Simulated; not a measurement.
Method: DFT PBE, scalar-relativistic, plane waves, PAW. All cells share a 420 eV cutoff and Γ-centred k meshes spaced at most about 0.3 Å⁻¹ (about 0.25 or finer for metals, 2π included). No spin polarisation.

Each guess is relaxed in cell and atoms at zero pressure, on a coarse mesh first where it starts far from rest and then on a converged one. The steps can't lower the symmetry of the start, but it can rise. Energies are static (0 K, no zero-point motion).

Two unrelaxed guesses for Sc3Ga2As:

A.

```
Sc Ga As
1.0
     3.28663    0.00000    0.00000
     0.00000    3.28663    0.00000
     0.00000    0.00000   10.07364
Sc Ga As
3 2 1
Direct
  0.50000 0.50000 0.18173
  0.50000 0.50000 0.50000
  0.50000 0.50000 0.81827
  0.00000 0.00000 0.33928
  0.00000 0.00000 0.66072
  0.00000 0.00000 0.00000
```

B.

```
Sc Ga As
1.0
     3.42314    0.00000    0.00000
    -1.71157    2.96452    0.00000
     0.00000    0.00000   20.75552
Sc Ga As
6 4 2
Cartesian
  1.7116 0.9882 7.7335
  0.0000 1.9764 18.1113
  0.0000 1.9764 13.0220
  1.7116 0.9882 2.6443
  0.0000 0.0000 10.3778
  0.0000 0.0000 0.0000
  0.0000 1.9764 8.9361
  1.7116 0.9882 19.3138
  0.0000 1.9764 1.4417
  1.7116 0.9882 11.8194
  0.0000 0.0000 15.5666
  0.0000 0.0000 5.1889
```

**Question.** Do they relax into the same structure? If not, which is lower?

**Answer.** No. A ends lower, by 42 meV/atom. A: P4/mmm at 18.1 Å³/atom → P4/mmm at 19.1 Å³/atom; B: P6_3/mmc at 17.6 Å³/atom → P6_3/mmc at 21.4 Å³/atom. Counting Ga or Sc atoms around As (for each partner element, those within 1.25 times its shortest distance or 1.15 times the sum of covalent radii, where it is the nearest in units of that sum or under 1.3), the end of A has As 8 and the end of B has As 6. End of A. Conventional cell: a = 3.483 Å, c = 9.464 Å. Sc on a site of symmetry 4mm is surrounded by 4 As at 2.88 Å, 4 Ga at 2.99 Å, 1 Sc at 2.99 Å, 1 Sc at 3.24 Å and 4 Sc at 3.48 Å; around Ga lie 8 Sc at 2.91–2.99 Å, 1 Ga at 3.09 Å, 1 As at 3.19 Å and 4 Ga at 3.48 Å; As has 8 Sc at 2.88 Å, 2 Ga at 3.19 Å and 4 As at 3.48 Å; 1 more site not described. End of B. Conventional cell: a = 3.603 Å, c = 22.863 Å. Sc on a site of symmetry 3m has 3 As at 2.69 Å, 3 Ga at 2.89 Å and 7 Sc at 3.42–3.60 Å; Ga has 6 Sc at 2.89 Å; As is surrounded by 6 Sc at 2.69 Å; 1 more site not described.

Ends held by symmetry can be saddle points.
